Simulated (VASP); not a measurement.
# Native point defects of SrCl2, part 6 of 17

Which native defect is cheapest in SrCl2, and how does that change with the growth condition? The start is a cell from a database of measured crystal structures.

VASP 6.6.1, plane waves and PAW; the level of theory is named at each step.

So far. Step 6 (Reference Sr): The run ended after 3 ionic steps, 0.003 eV below its first step, once forces and stress met EDIFFG = -0.02. Step 6 (Reference Sr): Energy at zero smearing: -1.64474 eV.

## Step 7: The defect cell, 35 atoms, charge 0, defect Sr vacancy

This step: PBE; plane waves and PAW (Sr_sv, Cl) (VASP 6.6.1).

System of this step: Sr11Cl24. The cell holds 35 atoms: 11 Sr and 24 Cl. Cell: a = 9.968 Å, b = 9.968 Å, c = 14.953 Å, α = 60.0°, β = 60.0°, γ = 60.0°. It derives from SrCl2. Nearest the centre at fractional (0.000, 0.000, 0.000): Cl23 at 2.99 Å, Cl21 at 2.99 Å, Cl24 at 3.03 Å, Cl17 at 3.05 Å, Cl30 at 3.06 Å, Cl20 at 3.07 Å, Cl27 at 3.08 Å, Cl26 at 3.10 Å.

Atoms within 3.3 Å of the defect's centre start slightly displaced, with symmetry off, so that a distortion can develop. The atoms relax at the host's fixed cell.

INCAR

```
SYSTEM = Sr11Cl24
PREC = Normal
ENCUT = 300
EDIFF = 1E-05
NELM = 120
ISMEAR = 0
SIGMA = 0.05
LREAL = Auto
ALGO = Fast
GGA = PE
NBANDS = 168
LORBIT = 11
LWAVE = True
LCHARG = .TRUE.
NCORE = 8
IBRION = 2
NSW = 50
ISIF = 2
EDIFFG = -0.03
POTIM = 0.4
MAXMIX = 40
ISYM = 0
```

POSCAR

```
Sr11Cl24
1.0
    0.0000000000      7.0486791072      7.0486791072
    7.0486791072      0.0000000000      7.0486791072
   10.5730186608     10.5730186608      0.0000000000
Sr Cl
11 24
Direct
    0.0000000000      0.0000000000      0.3333333300
    0.0000000000      0.0000000000      0.6666666700
    0.0000000000      0.5000000000      0.0000000000
    0.0000000000      0.5000000000      0.3333333300
    0.0000000000      0.5000000000      0.6666666700
    0.5000000000      0.0000000000      0.0000000000
    0.5000000000      0.0000000000      0.3333333300
    0.5000000000      0.0000000000      0.6666666700
    0.5000000000      0.5000000000      0.0000000000
    0.5000000000      0.5000000000      0.3333333300
    0.5000000000      0.5000000000      0.6666666700
    0.3750000000      0.3750000000      0.2500000000
    0.3750000000      0.3750000000      0.5833333300
    0.3750000000      0.3750000000      0.9166666700
    0.3750000000      0.8750000000      0.2500000000
    0.3750000000      0.8750000000      0.5833333300
    0.3747251600      0.8767958900      0.9205813800
    0.8750000000      0.3750000000      0.2500000000
    0.8750000000      0.3750000000      0.5833333300
    0.8695907700      0.3775929500      0.9169129900
    0.8771408300      0.8802621200      0.2452535700
    0.8750000000      0.8750000000      0.5833333300
    0.8757878900      0.8769077300      0.9198878100
    0.1312548400      0.1216550100      0.0793110700
    0.1250000000      0.1250000000      0.4166666700
    0.1283920200      0.1255876600      0.7458616200
    0.1295580000      0.6212443600      0.0859762800
    0.1250000000      0.6250000000      0.4166666700
    0.1250000000      0.6250000000      0.7500000000
    0.6242337800      0.1329552600      0.0817030200
    0.6250000000      0.1250000000      0.4166666700
    0.6250000000      0.1250000000      0.7500000000
    0.6250000000      0.6250000000      0.0833333300
    0.6250000000      0.6250000000      0.4166666700
    0.6250000000      0.6250000000      0.7500000000
```

KPOINTS

```
Automatic mesh
0
Gamma
2 2 1
0 0 0
```

The projector-augmented-wave data sets are Sr_sv and Cl (PBE family, release 64).

Launch:

```
$ mpirun -np 8 vasp_std
```

The program printed:

```text
[banner, memory and clock lines left out]
running    8 mpi-ranks, on    1 nodes
 distrk:  each k-point on    8 cores,    1 groups
 distr:  one band on    8 cores,    1 groups

 POSCAR found type information on POSCAR SrCl
 POSCAR found :  2 types and      35 ions
 [... a notice as in an earlier step ...]

 LDA part: xc-table for (Slater+PW92), standard interpolation
 [... a notice as in an earlier step ...]

 POSCAR, INCAR and KPOINTS ok, starting setup
 FFT: planning ... GRIDC
 FFT: planning ... GRID_SOFT
 FFT: planning ... GRID
 WAVECAR not read
 entering main loop
       N       E                     dE             d eps       ncg     rms          rms(c)
DAV:   1     0.175384328324E+04    0.17538E+04   -0.96465E+04  1392   0.958E+02
DAV:   2     0.327076461256E+02   -0.17211E+04   -0.16849E+04  1672   0.270E+02
DAV:   3    -0.136614190337E+03   -0.16932E+03   -0.16825E+03  1664   0.793E+01
DAV:   4    -0.144106120640E+03   -0.74919E+01   -0.74797E+01  2128   0.174E+01
DAV:   5    -0.144646658092E+03   -0.54054E+00   -0.54046E+00  2216   0.308E+00    0.410E+01
RMM:   6    -0.141609439761E+03    0.30372E+01   -0.69614E+00  1344   0.442E+00    0.243E+01
RMM:   7    -0.143064289444E+03   -0.14548E+01   -0.10861E+01  1499   0.527E+00    0.911E+00
RMM:   8    -0.142438331073E+03    0.62596E+00   -0.18768E+00  1640   0.225E+00    0.646E+00
RMM:   9    -0.142073906769E+03    0.36442E+00   -0.62496E-01  1714   0.120E+00    0.439E+00
RMM:  10    -0.142037472361E+03    0.36434E-01   -0.49890E-01  1659   0.959E-01    0.355E+00
RMM:  11    -0.141974931985E+03    0.62540E-01   -0.38365E-01  1683   0.858E-01    0.305E+00
RMM:  12    -0.141873350288E+03    0.10158E+00   -0.14488E-01  1618   0.553E-01    0.170E+00
RMM:  13    -0.141845856974E+03    0.27493E-01   -0.70700E-02  1658   0.388E-01    0.871E-01
RMM:  14    -0.141858289182E+03   -0.12432E-01   -0.34592E-02  1736   0.260E-01    0.103E+00
RMM:  15    -0.141843005210E+03    0.15284E-01   -0.81533E-03  1802   0.150E-01    0.429E-01
RMM:  16    -0.141847128983E+03   -0.41238E-02   -0.96435E-03  1957   0.136E-01    0.625E-01
RMM:  17    -0.141844863401E+03    0.22656E-02   -0.23693E-03  2234   0.763E-02    0.326E-01
RMM:  18    -0.141844121128E+03    0.74227E-03   -0.21605E-03  2109   0.650E-02    0.126E-01
RMM:  19    -0.141844358264E+03   -0.23714E-03   -0.76811E-04  2124   0.420E-02    0.101E-01
RMM:  20    -0.141844399187E+03   -0.40923E-04   -0.39491E-04  2077   0.318E-02    0.676E-02
RMM:  21    -0.141844417872E+03   -0.18685E-04   -0.24771E-04  2024   0.241E-02    0.382E-02
RMM:  22    -0.141844424661E+03   -0.67895E-05   -0.12333E-04  1770   0.171E-02    0.181E-02
RMM:  23    -0.141844426118E+03   -0.14569E-05   -0.55349E-05  1281   0.120E-02
   1 F= -.14184443E+03 E0= -.14182547E+03  d E =-.141844E+03
 curvature:   0.00 expect dE= 0.000E+00 dE for cont linesearch  0.000E+00
 trial: gam= 0.00000 g(F)=  0.328E-01 g(S)=  0.000E+00 ort = 0.000E+00 (trialstep = 0.100E+01)
 search vector abs. value=  0.328E-01
 bond charge predicted
       N       E                     dE             d eps       ncg     rms          rms(c)
DAV:   1    -0.141865672117E+03   -0.21247E-01   -0.25469E+00  1544   0.320E+00    0.778E-01
RMM:   2    -0.141874322493E+03   -0.86504E-02   -0.10658E-01  1344   0.713E-01    0.332E-01
RMM:   3    -0.141874945807E+03   -0.62331E-03   -0.13504E-02  1641   0.262E-01    0.255E-01
RMM:   4    -0.141874793720E+03    0.15209E-03   -0.23871E-03  2198   0.956E-02    0.124E-01
RMM:   5    -0.141874855623E+03   -0.61903E-04   -0.10775E-03  2271   0.543E-02    0.562E-02
RMM:   6    -0.141874853393E+03    0.22307E-05   -0.42625E-04  2311   0.352E-02    0.245E-02
WARNING in EDDRMM: call to ZHEGV failed, returncode =   6  3     70
RMM:   7    -0.141874874374E+03   -0.20981E-04   -0.21992E-04  1721   0.232E-02    0.149E-02
RMM:   8    -0.141874884520E+03   -0.10146E-04   -0.11105E-04  1476   0.170E-02    0.939E-03
RMM:   9    -0.141874890946E+03   -0.64260E-05   -0.65454E-05  1351   0.138E-02
   2 F= -.14187489E+03 E0= -.14185585E+03  d E =-.304648E-01
[...]
WARNING in EDDRMM: call to ZHEGV failed, returncode =   8  4    133
[...]
WARNING in EDDRMM: call to ZHEGV failed, returncode =   6  3    126
WARNING in EDDRMM: call to ZHEGV failed, returncode =   8  4    123
[...]
WARNING in EDDRMM: call to ZHEGV failed, returncode =   6  3    132
[...]
WARNING in EDDRMM: call to ZHEGV failed, returncode =   6  3    131
[...]
WARNING in EDDRMM: call to ZHEGV failed, returncode =   6  3    132
[... from here on, the cycles between the ionic steps are left out ...]
   3 F= -.14193861E+03 E0= -.14191919E+03  d E =-.941830E-01
[...]
WARNING in EDDRMM: call to ZHEGV failed, returncode =   6  3    111
[...]
WARNING in EDDRMM: call to ZHEGV failed, returncode =   8  4     65
[...]
WARNING in EDDRMM: call to ZHEGV failed, returncode =   6  3    123
[...]
WARNING in EDDRMM: call to ZHEGV failed, returncode =   6  3     99
WARNING in EDDRMM: call to ZHEGV failed, returncode =   6  3     72
   4 F= -.14194449E+03 E0= -.14192410E+03  d E =-.100065E+00
[...]
WARNING in EDDRMM: call to ZHEGV failed, returncode =   8  4     76
[...]
WARNING in EDDRMM: call to ZHEGV failed, returncode =   6  3    118
[...]
WARNING in EDDRMM: call to ZHEGV failed, returncode =   6  3     64
   5 F= -.14196172E+03 E0= -.14194176E+03  d E =-.117290E+00
   6 F= -.14197286E+03 E0= -.14195286E+03  d E =-.111448E-01
[...]
WARNING in EDDRMM: call to ZHEGV failed, returncode =   8  4    106
[...]
WARNING in EDDRMM: call to ZHEGV failed, returncode =   6  3     59
   7 F= -.14199246E+03 E0= -.14197239E+03  d E =-.307474E-01
   8 F= -.14199435E+03 E0= -.14197424E+03  d E =-.326381E-01
   9 F= -.14199421E+03 E0= -.14197407E+03  d E =-.324896E-01
  10 F= -.14199444E+03 E0= -.14197432E+03  d E =-.327254E-01
  11 F= -.14199853E+03 E0= -.14197841E+03  d E =-.408783E-02
 trial-energy change:   -0.004088  1 .order   -0.004100   -0.005155   -0.003045
 step:  10.4373(harm= 10.4373)  dis= 0.01796  next Energy=  -142.000740 (dE=-0.630E-02)
 bond charge predicted
       N       E                     dE             d eps       ncg     rms          rms(c)
DAV:   1    -0.141984494560E+03    0.14027E-01   -0.41521E+00  1344   0.405E+00    0.120E+00
RMM:   2    -0.141998525069E+03   -0.14031E-01   -0.14099E-01  1344   0.895E-01    0.511E-01
RMM:   3    -0.142000510247E+03   -0.19852E-02   -0.20160E-02  1888   0.318E-01    0.270E-01
RMM:   4    -0.142000855105E+03   -0.34486E-03   -0.40791E-03  2199   0.113E-01    0.270E-01
RMM:   5    -0.142000701589E+03    0.15352E-03   -0.97928E-04  2306   0.545E-02    0.242E-01
RMM:   6    -0.142000649758E+03    0.51832E-04   -0.43328E-04  2000   0.349E-02    0.223E-01
RMM:   7    -0.142000594077E+03    0.55681E-04   -0.26246E-04  2025   0.259E-02    0.219E-01
RMM:   8    -0.142000519477E+03    0.74600E-04   -0.18785E-04  1939   0.216E-02    0.195E-01
RMM:   9    -0.142000457999E+03    0.61478E-04   -0.14373E-04  1945   0.187E-02    0.166E-01
RMM:  10    -0.142000425275E+03    0.32724E-04   -0.90140E-05  1784   0.146E-02    0.139E-01
RMM:  11    -0.142000405666E+03    0.19609E-04   -0.64455E-05  1632   0.123E-02    0.102E-01
RMM:  12    -0.142000400153E+03    0.55130E-05   -0.28779E-05   874   0.855E-03
  12 F= -.14200040E+03 E0= -.14198034E+03  d E =-.595841E-02
 curvature:  -6.11 expect dE=-0.218E-02 dE for cont linesearch -0.129E-06
 trial: gam= 0.26793 g(F)=  0.357E-03 g(S)=  0.000E+00 ort =-0.547E-05 (trialstep = 0.550E+01)
 search vector abs. value=  0.455E-03
 reached required accuracy - stopping structural energy minimisation
 writing wavefunctions
```

Elapsed: 4.9 min, on 8 MPI ranks of Intel Xeon Platinum 8488C (Sapphire Rapids), shared host; peak memory 1.3 GiB.

Parts of OUTCAR (step 7):

```text
   k-points           NKPTS =      4   k-points in BZ     NKDIM =      4   number of bands    NBANDS=    168

   NELECT =     278.0000    total number of electrons

 E-fermi :  -0.4368

 k-point     1 :       0.0000    0.0000    0.0000
  band No.  band energies     occupation
    ...
    135      -0.5818      1.99996
    136      -0.5784      1.99994
    137      -0.5602      1.99952
    138      -0.5000      1.92627
    139      -0.4774      1.74959
    140      -0.3051      0.00020
    141       4.9927      0.00000
    142       5.2787      0.00000
    143       5.4459      0.00000
    144       5.4866      0.00000
    ...

  Total       -0.9964897     -0.9660252     -1.9212915      0.1069862      0.1574266      0.1423693
  in kB       -1.5196337     -1.4731758     -2.9299444      0.1631526      0.2400735      0.2171114
  external PRESSURE =      -1.9742513 kB  Pullay stress =       0.0000000 kB

 POSITION                                       TOTAL-FORCE (eV/Angst)
 -----------------------------------------------------------------------------------
      3.49929      3.50311      0.00446         0.008852      0.007600     -0.009210
      7.06863      7.07052      0.00424        -0.001215     -0.004300      0.008327
     14.09701     10.57373      3.52716         0.001564      0.001661      0.004067
      7.03125      3.49872      3.56332         0.015707     -0.000778      0.010041
     10.58998     14.11926     10.53750        -0.002663      0.007972     -0.005938
     10.57270     14.09994      3.53168         0.005369      0.011555      0.012184
      3.49916      7.03261      3.56671        -0.001762      0.008885      0.005349
     14.12536     10.58591     10.54090         0.001156      0.005468     -0.010849
      3.53229      3.52724      7.05382        -0.003457     -0.012771      0.004493
      7.05828      7.06047      7.03968         0.011342      0.007000     -0.022664
     10.56507     10.56280      7.06428        -0.009929     -0.006848      0.025005
      5.30860      5.30439      5.30523         0.006245      0.013158     -0.013371
      8.82218      8.81868      5.30926        -0.009647     -0.003599     -0.005468
     12.31406     12.31579      5.32033         0.001883     -0.005955     -0.012111
      8.80892      5.31409      8.79628         0.017731     -0.001355     -0.003815
     12.30337      8.80940      8.81847         0.004889     -0.006738      0.010474
     15.80950     12.41558      8.88585        -0.007344     -0.019338     -0.005823
      5.31147      8.81115      8.79116        -0.012050      0.008656     -0.007232
      8.81792     12.30657      8.81821        -0.020843     -0.000365      0.013699
     12.41580     15.79814      8.87841        -0.012572      0.008095      0.005183
      8.86975      8.86866     12.28473         0.006244      0.005026      0.005393
     12.33620     12.33872     12.32922         0.007118      0.000104      0.006896
     15.79527     15.80280     12.27090         0.000281     -0.009076     -0.000711
      1.82079      1.82993      1.84913         0.010825      0.000123     -0.017304
[...]
-----------------------------------------------------------------------------------
    total drift:                               -0.004420     -0.004359      0.008180

  FREE ENERGIE OF THE ION-ELECTRON SYSTEM (eV)
  ---------------------------------------------------
  free  energy   TOTEN  =      -142.0004001528 eV

  energy  without entropy=     -141.9602775681  energy(sigma->0) =     -141.98033886

[... 4 parts as in an earlier step ...]

[... 8 further parts left out ...]
```

Relaxation path:

```
step  energy less that of the first step (eV)  largest force (eV/Å)
   1                                   0.0000                0.2859
   2                                  -0.0305                0.2597
   3                                  -0.0942                0.1772
   4                                  -0.1001                0.2170
   5                                  -0.1173                0.1198
   6                                  -0.1284                0.1013
   7                                  -0.1480                0.0427
   8                                  -0.1499                0.0485
   9                                  -0.1498                0.0565
  10                                  -0.1500                0.0527
  11                                  -0.1541                0.0351
  12                                  -0.1560                0.0278
```

The atoms that moved most (Å):

```
atom      dx      dy      dz  length
Cl23  -0.112  -0.096  -0.083   0.169
Cl24   0.125   0.066   0.066   0.156
Cl21   0.072   0.093  -0.103   0.156
Cl17  -0.104   0.041   0.064   0.129
Cl30   0.030  -0.054  -0.102   0.120
Cl20   0.060  -0.026   0.087   0.109
Cl27  -0.075  -0.001  -0.068   0.101
Cl26  -0.023  -0.043   0.038   0.062
```

The relaxed structure:

```xyz
35
Lattice="0.0000 7.0487 7.0487 7.0487 0.0000 7.0487 10.5730 10.5730 0.0000" Properties=species:S:1:pos:R:3 pbc="T T T"
Sr    3.4993    3.5031    0.0045
Sr    7.0686    7.0705    0.0042
Sr    3.5240    0.0007    3.5272
Sr    7.0313    3.4987    3.5633
Sr   10.5900    7.0706    3.4888
Sr   -0.0003    3.5269    3.5317
Sr    3.4992    7.0326    3.5667
Sr    7.0767   10.5859    3.4922
Sr    3.5323    3.5272    7.0538
Sr    7.0583    7.0605    7.0397
Sr   10.5651   10.5628    7.0643
Cl    5.3086    5.3044    5.3052
Cl    8.8222    8.8187    5.3093
Cl   12.3141   12.3158    5.3203
Cl    8.8089    5.3141    8.7963
Cl   12.3034    8.8094    8.8185
Cl   15.8095   12.4156    8.8859
Cl    5.3115    8.8112    8.7912
Cl    8.8179   12.3066    8.8182
Cl   12.4158   15.7981    8.8784
Cl    8.8697    8.8687   12.2847
Cl   12.3362   12.3387   12.3292
Cl   15.7953   15.8028   12.2709
Cl    1.8208    1.8299    1.8491
Cl    5.2881    5.2845    1.7720
Cl    8.7480    8.7475    1.8284
Cl    5.2126    1.8217    5.2244
Cl    8.8126    5.3126    5.2841
Cl   12.3098    8.8139    5.3075
Cl    1.8309    5.2100    5.2347
Cl    5.3148    8.8168    5.2807
Cl    8.8153   12.3147    5.3112
Cl    5.3123    5.3099    8.7911
Cl    8.7976    8.8040    8.8029
Cl   12.3223   12.3168    8.7967
```

This step gave:

```yaml
electronic_cycles: 147
electrons: 278
free_energy_toten: -142.0004 eV
energy_at_zero_smearing: -141.9803 eV
fermi_energy: -0.4368 eV
```

Valence density in the ac plane at fractional y = 0.000, through the centre, with atoms of Sr within 0.45 Å of it. It is the smooth field of the valence electrons, not physical close to the nuclei.

Ten even steps from '_' (0.0 e/Å³) to '@' (3.1 e/Å³), each cell a mean:
```
________________________::**@@%%++..____________________
____________________________::--::..____________________
__________________....______________________....________
________________________________________________________
____________________________________..__________________
________....________________________....________________
--..__________________::++++--..__________________::==++
@@##--________________--##@@@@**::________________::##@@
%%%%++..________________::**%%%%++..________________::**
::::::..____________________::::::______________________
________________......______________________......______
________________________________________________________
________..________________________....__________________
________....________________________....________________
--..__________________::--==--..__________________::====
@@**::________________::**@@@@##::________________::##@@
@@%%++..________________::**@@@@++::________________--**
::--::..__________________..::--::..__________________..
________________......______________________......______
________________________________________________________
________..__________________________..__________________
__________..________________________....________________
______________________::==++--..________________________
______________________::##@@@@##::______________________
```
Columns run along a (10.0 Å), rows up along c (15.0 Å). Atoms in or near the plane, at fractional coordinates: Sr at (0.00, 0.33), Sr at (0.00, 0.67), Sr at (0.50, 0.00), Sr at (0.50, 0.33), Sr at (0.50, 0.67).

The run ended after 12 ionic steps, 0.156 eV below its first step, once the forces on the free atoms met EDIFFG = -0.03.

The 8 first neighbours (Cl) lie 3.05 Å from the site in the perfect crystal and 3.17 Å on average after the relaxation (+3.7 %).

Levels at the Fermi energy are partly filled: the carrier is shared among close levels or spread over a band.

[end of part 6 of 17]

[Lines on the potential files, build, host, timing and source positions are cut from VASP's logs without a mark.]

[Logs are printed without paths, hosts, clocks, repeated set-up lines and the standing remarks that a program may print on its own settings, such as how far it seeks lower states.]

[Hosts, paths, dates, database ids (printed as entryN), source tags and the programs' standing remarks are cut or masked in the printed files.]

[In band tables of VASP the shares of atoms and orbitals are scaled to a sum of 1 inside the atoms' spheres.]

[Runs that stopped without an error message from VASP are left out.]
